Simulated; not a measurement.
Structure search for Zr₂Ta₃O₂

Level of theory: DFT PBE, scalar-relativistic, plane waves, PAW. Settings: cutoff 420 eV, Γ-centred meshes spaced at most about 0.3 Å⁻¹, and about 0.25 Å⁻¹ or finer for metals (2π included), Gaussian smearing. No spin polarisation.

The zero of energy is the elements' standard structures at the same level (O₂ as a molecule); no fitted shifts are applied.

Temperature and zero-point effects are left out. The comparison covers the computed candidates alone. Spin–orbit coupling, which can matter for Ta, is left out. In I4/mmm at 15.0 Å³/atom, I4/mmm at 16.8 Å³/atom, P-3m1 an odd number of electrons in the primitive cell allows no gap without spin; a larger cell or a magnetic state could open one. A magnetic state wasn't ruled out in cells without spin, among them I4/mmm at 15.0 Å³/atom, I4/mmm at 16.8 Å³/atom, P-3m1.

Invented guesses were relaxed alike, and ends that match in structure were merged. ΔE counts from the first row. Coordination counts Ta or Zr atoms around O (for each partner element, those within 1.25 times its shortest distance or 1.15 times the sum of covalent radii, where it is the nearest in units of that sum or under 1.3). The ends were matched against large subsets of the Crystallography Open Database and the Materials Project, so a missing match doesn't prove that a structure is unreported.

```json
{"#": "1", "reached from": "a cell proposed by chemical analogy", "type and space group": "I4/mmm (No. 139)", "atoms": "7", "Å³/atom": "15.0", "coordination": "O 6", "ΔE (meV/atom)": "0", "gap on mesh (eV)": "0.00", "in databases": "no match"}
{"#": "2", "reached from": "a cell proposed by chemical analogy", "type and space group": "I4/mmm (No. 139)", "atoms": "7", "Å³/atom": "16.8", "coordination": "O 4", "ΔE (meV/atom)": "216", "gap on mesh (eV)": "0.00", "in databases": "no match"}
{"#": "3", "reached from": "a cell proposed by chemical analogy", "type and space group": "P-3m1 (No. 164)", "atoms": "7", "Å³/atom": "15.5", "coordination": "O 6", "ΔE (meV/atom)": "349", "gap on mesh (eV)": "0.00", "in databases": "no match"}
```

The lowest: Space group I4/mmm (No. 139), tetragonal, a = 3.255 Å, c = 19.814 Å. Zr has 5 O at 2.33–2.37 Å, 4 Ta at 3.03 Å, 4 Zr at 3.25 Å, 1 Ta at 3.58 Å and 4 Zr at 3.59 Å; Ta on a site of symmetry 4mm is surrounded by 1 O at 2.36 Å, 4 Ta at 2.81 Å, 4 Zr at 3.03 Å and 5 Ta at 3.22–3.25 Å; Ta on a site of symmetry 4/mmm is surrounded by 8 Ta at 2.81 Å, 4 Ta at 3.25 Å and 2 Zr at 3.58 Å; O is surrounded by 5 Zr at 2.33–2.37 Å and 1 Ta at 2.36 Å. Its energy over the elements is −1.40 eV/atom. It lies below the elements, which doesn't yet make it stable against other compounds or structures. An observed structure of this formula, if there is one, may be missing.

```
Zr Ta O
1.0
    -1.62746    1.62746    9.90682
     1.62746   -1.62746    9.90682
     1.62746    1.62746   -9.90682
Zr Ta O
2 3 2
Direct
  0.81953 0.81953 0.00000
  0.18047 0.18047 0.00000
  0.58128 0.58128 0.00000
  0.41872 0.41872 0.00000
  0.00000 0.00000 0.00000
  0.70016 0.70016 0.00000
  0.29984 0.29984 0.00000
```

The second: Space group I4/mmm (No. 139), tetragonal, a = 3.483 Å, c = 19.425 Å. Zr has 4 O at 2.13 Å, 4 Ta at 3.30 Å, 8 Zr at 3.48–3.49 Å and 1 Ta at 3.62 Å; Ta on a site of symmetry 4mm is surrounded by 5 Ta at 2.84 Å, 4 Zr at 3.30 Å and 4 Ta at 3.48 Å; Ta on a site of symmetry 4/mmm is surrounded by 8 Ta at 2.84 Å, 4 Ta at 3.48 Å and 2 Zr at 3.62 Å; O is surrounded by 4 Zr at 2.13 Å and 4 O at 2.46 Å. Counting Ta or Zr atoms around O, the first has O 6 and the second has O 4. Cells relaxed within their symmetry can be saddle points.

```
Zr Ta O
1.0
    -1.74165    1.74165    9.71241
     1.74165   -1.74165    9.71241
     1.74165    1.74165   -9.71241
Zr Ta O
2 3 2
Cartesian
  0.0000 0.0000 15.8031
  0.0000 0.0000 3.6217
  0.0000 0.0000 11.1324
  0.0000 0.0000 8.2925
  0.0000 0.0000 0.0000
  0.0000 1.7417 4.8562
  1.7417 0.0000 4.8562
```

Some candidate types were left out of the draw beforehand, so a known form may be missing.
